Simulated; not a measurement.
# RbAl₆ and its competing phases

Level of theory: DFT PBE, scalar-relativistic, plane waves, PAW. All cells share a 420 eV cutoff and Γ-centred k meshes spaced at most about 0.3 Å⁻¹ (about 0.25 or finer for metals, 2π included). No spin polarisation.

Energies over the elements count from the elements' standard structures at the same level, with no fitted energy shifts.

All energies are static (0 K, no zero-point motion).

The only competitors are the elements: no database compound of this system was among the rivals.

The candidate was reached from: random cell.

```cif
data_structure
_symmetry_space_group_name_H-M 'P 1'
_symmetry_Int_Tables_number 1
_cell_length_a 7.1734
_cell_length_b 7.1734
_cell_length_c 2.8815
_cell_angle_alpha 90.000
_cell_angle_beta 90.000
_cell_angle_gamma 90.000
_cell_volume 148.27
loop_
_atom_site_label
_atom_site_type_symbol
_atom_site_fract_x
_atom_site_fract_y
_atom_site_fract_z
_atom_site_occupancy
Rb1 Rb 0.00000 0.00000 0.00000 1
Al1 Al 0.31154 0.31154 0.50000 1
Al2 Al 0.68846 0.68846 0.50000 1
Al3 Al 0.68846 0.31154 0.50000 1
Al4 Al 0.31154 0.68846 0.50000 1
Al5 Al 0.00000 0.50000 0.00000 1
Al6 Al 0.50000 0.00000 0.00000 1
```

Question: Where does it stand against these competitors?

Answer: Not stable. Its formation energy is 0.273 eV/atom. The lowest competing mixture at this composition is this:

| phase | space group | source | share of atoms | ΔE_f (eV/atom) |
| --- | --- | --- | --- | --- |
| Rb | - | element | 0.1429 | -0.0019 |
| Al | - | element | 0.8571 | 0.000 |

The lowest database cell of Rb (-0.0019) lies slightly below the reference, hence the non-zero entry.

The mixture lies at 0.000 eV/atom, and the candidate lies 0.27 eV/atom above it. The candidate matches no cell in the subsets of the Crystallography Open Database and the Materials Project at hand. The margin is far too high for a likely synthesis.
